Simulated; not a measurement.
A trial cell of HfAl3N4, before relaxation:

```yaml
crystal:
  lattice:
    - [3.30052, 0.00000, 0.00000]
    - [-1.65026, 2.85834, 0.00000]
    - [0.00000, 0.00000, 11.40950]
  atoms:
    - { symbol: Hf, position: [0.66667, 0.33333, 0.50000] }
    - { symbol: Al, position: [0.66667, 0.33333, 0.00000] }
    - { symbol: Al, position: [0.33333, 0.66667, 0.75000] }
    - { symbol: Al, position: [0.33333, 0.66667, 0.25000] }
    - { symbol: N, position: [0.00000, 0.00000, 0.62500] }
    - { symbol: N, position: [0.00000, 0.00000, 0.12500] }
    - { symbol: N, position: [0.00000, 0.00000, 0.87500] }
    - { symbol: N, position: [0.00000, 0.00000, 0.37500] }
```

These are results of DFT PBE, scalar-relativistic, plane waves, PAW, not measurements. Cutoff 420 eV, Gaussian smearing, Γ-centred meshes. Cell and atoms relax first on a coarse mesh and then on a finer one. In between, the cell is made exact in the group found at 0.06 Å. In metals the finer mesh still leaves noise of several meV/atom or more. The steps can't lower the symmetry of their start. No spin polarisation.

A guess keeps its type if space group and coordination stay and the shape of the cell changes little (axis ratios within about 15 %, angles within 6°); the volume may change.

Question: Does it keep its structure type, or change into something else?

Answer: It keeps its type. The symmetry stays P-6m2 (No. 187). The volume per atom shrinks by 27.5 %, from 13.5 to 9.8 Å³. The shortest distance goes from 2.38 Å (Al–N and Hf–N) to 2.10 Å (Al–N). The ratio c/a of the conventional cell changes by a factor of 1.03. Counting neighbours within 15 % of an atom's shortest distance, the start has Al 6, Hf 6, N 6 and the end Al 6, Hf 6, N 6.

Formation energies are uncorrected and refer to the elements' standard structures at the same level (N₂ as a molecule).

Question: At what energy does it end?

Answer: −0.79 eV/atom.

The last run used a 12×12×4 mesh (in the run's order of axes) for its 8-atom cell and Gaussian smearing of 0.10 eV. These runs have no spin–orbit coupling, which can matter for Hf. A structure relaxed within its symmetry needn't be a true minimum. Another cell of HfAl3N4 relaxed alike, in P-4m2, lies 0.39 eV/atom lower, so this cell isn't the stable form at this level.

Wall-clock times with 8 atoms in the input, where recorded: PBE single point, 6.3 s; PBE cell relaxation (3 runs), 49 s to 1.8 min each. They ran on one thread of Intel Xeon Platinum 8259CL (Skylake/Cascade Lake). Launch command: `dft run input.yaml --threads 1 --pin off --max-ram 2560MiB --backend cpu --events-out ev --progress --plain --runs-dir out`. This isn't a like-for-like benchmark. The hosts were shared with other jobs. The program was a development build.
